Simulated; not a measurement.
Method: DFT PBE, scalar-relativistic, plane waves, PAW. All cells share a 420 eV cutoff and Γ-centred k meshes spaced at most about 0.3 Å⁻¹ (about 0.25 or finer for metals, 2π included). Collinear spin in cells that started with moments and kept them past the coarse steps, no spin elsewhere.

Each of these unrelaxed guesses is relaxed in cell and atoms within its symmetry. A guess keeps its type if space group and coordination stay and the shape of the cell changes little (axis ratios within about 15 %, angles within 6°); the volume may change.

1. Ni3Pt2 (collinear spin from parallel moments)

Space group P-3m1 (No. 164). a = 2.609 Å, b = 2.609 Å, c = 21.146 Å, α = 90.00°, β = 90.00°, γ = 120.00°
```json
{"atom": "Ni", "site": "2d", "symmetry": "3m.", "x": "0.3333", "y": "0.6667", "z": "0.9500"}
{"atom": "Ni", "site": "2d", "symmetry": "3m.", "x": "0.3333", "y": "0.6667", "z": "0.3500"}
{"atom": "Ni", "site": "2d", "symmetry": "3m.", "x": "0.3333", "y": "0.6667", "z": "0.5500"}
{"atom": "Pt", "site": "2d", "symmetry": "3m.", "x": "0.3333", "y": "0.6667", "z": "0.1500"}
{"atom": "Pt", "site": "2d", "symmetry": "3m.", "x": "0.3333", "y": "0.6667", "z": "0.7500"}
```

2. Lu4SiF

Space group F-43m (No. 216). a = 8.015 Å, b = 8.015 Å, c = 8.015 Å, α = 90.00°, β = 90.00°, γ = 90.00°
| atom | site | symmetry | x | y | z |
| --- | --- | --- | --- | --- | --- |
| Lu | 16e | .3m | 0.8752 | 0.3752 | 0.1248 |
| Si | 4a | -43m | 0.0000 | 0.0000 | 0.0000 |
| F | 4c | -43m | 0.2500 | 0.2500 | 0.2500 |

3. Sn4C

Space group I-43m (No. 217). a = 6.801 Å, b = 6.801 Å, c = 6.801 Å, α = 90.00°, β = 90.00°, γ = 90.00°
```json
{"atom": "Sn", "site": "8c", "symmetry": ".3m", "x": "0.1748", "y": "0.1748", "z": "0.1748"}
{"atom": "C", "site": "2a", "symmetry": "-43m", "x": "0.0000", "y": "0.0000", "z": "0.0000"}
```

4. Al2B2N

Space group P-3m1 (No. 164). a = 3.520 Å, b = 3.520 Å, c = 5.861 Å, α = 90.00°, β = 90.00°, γ = 120.00°
```json
{"atom": "Al", "site": "2d", "symmetry": "3m.", "x": "0.3333", "y": "0.6667", "z": "0.6195"}
{"atom": "B", "site": "2d", "symmetry": "3m.", "x": "0.3333", "y": "0.6667", "z": "0.2381"}
{"atom": "N", "site": "1a", "symmetry": "-3m.", "x": "0.0000", "y": "0.0000", "z": "0.0000"}
```

Question: Which keep their type?

Answer: Guesses 1, 2 and 3 keep their type.

| guess | kept | start group | end group | V start (Å³/atom) | V end | b/a and c/a, end over start | nearest neighbours start | nearest neighbours end |
| --- | --- | --- | --- | --- | --- | --- | --- | --- |
| 1 | yes | P-3m1 | P-3m1 | 12.5 | 13.2 | 1.00, 0.98 | Ni 12, Pt 12 | Ni 12, Pt 12 |
| 2 | yes | F-43m | F-43m | 21.5 | 25.9 | 1.00, 1.00 | F 16, Lu 6, Si 16 | F 16, Lu 6, Si 16 |
| 3 | yes | I-43m | I-43m | 31.5 | 26.3 | 1.00, 1.00 | C 4, Sn 1 | C 4, Sn 1 |
| 4 | no | P-3m1 | P-3m1 | 12.6 | 9.1 | 1.00, 1.19 | Al 7, B 7, N 6 | Al 7, B 4, N 6 |

Neighbours count within 15 % of an atom's shortest distance; end groups are read at 0.02 Å (0.05 Å in metals).

These runs have no spin–orbit coupling, which can matter for Pt. A magnetic state wasn't ruled out in cells without spin, among them Lu4SiF F-43m. The magnetic state reached may not be the lowest. Cells relaxed within their symmetry can be saddle points.

Run times: 4 of the runs behind this (PBE cell relaxation; inputs of 5 to 10 atoms) took 9.6 s to 6.3 min of wall time each, on 1 to 4 threads of various AMD EPYC and Intel Xeon processors. Launch command of the longest: `dft run input.yaml --threads 4 --pin off --max-ram 8192MiB --backend cpu --events-out ev --progress --plain --runs-dir out`. The hosts were shared, and the program was a development build.
